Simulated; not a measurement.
# Two states of AlNi3

```yaml
crystal:
  lattice:
    - [3.46523, 0.01228, -0.00222]
    - [0.01228, 3.43403, -0.00816]
    - [-0.00222, -0.00816, 3.36383]
  atoms:
    - { symbol: Ni, position: [0.44811, 0.50675, 0.98419] }
    - { symbol: Ni, position: [0.03414, 0.46224, 0.51048] }
    - { symbol: Ni, position: [0.48685, 0.98187, 0.47222] }
    - { symbol: Al, position: [0.00196, 0.01670, 0.01281] }
```

Level: r2SCAN; 500 eV; 5×5×5 Γ-centred mesh; cold occupations (width 0.0124 eV); the program, fixed geometry.

State A: Ni1 up, Ni2 up (collinear spin). State B: no moments (no spin polarisation).

Which state is lower, and how do they differ?

State A is lower by 13.3 meV an atom at zero smearing.

| state | free energy (meV/atom) | largest moment in a small sphere (μB) | net moment (μB/cell) | gap on mesh (eV) | pressure (GPa) | largest force (eV/Å) |
| --- | --- | --- | --- | --- | --- | --- |
| A | 0.0 | 0.33 | 0.77 | metal | 31.8 | 4.04 |
| B | 13.3 | 0.00 | 0.00 | metal | 31.3 | 3.99 |

Origin: a cell with some sites substituted, so it need not be a known compound. Caveats: the k mesh is coarse if the cell is a metal; atoms or cell far from equilibrium.

Cost: of two timed runs behind this (inputs of 4 atoms), the shorter took 73 s of wall time and the longer 95 s, on one thread (processor not recorded). The program was a development build.
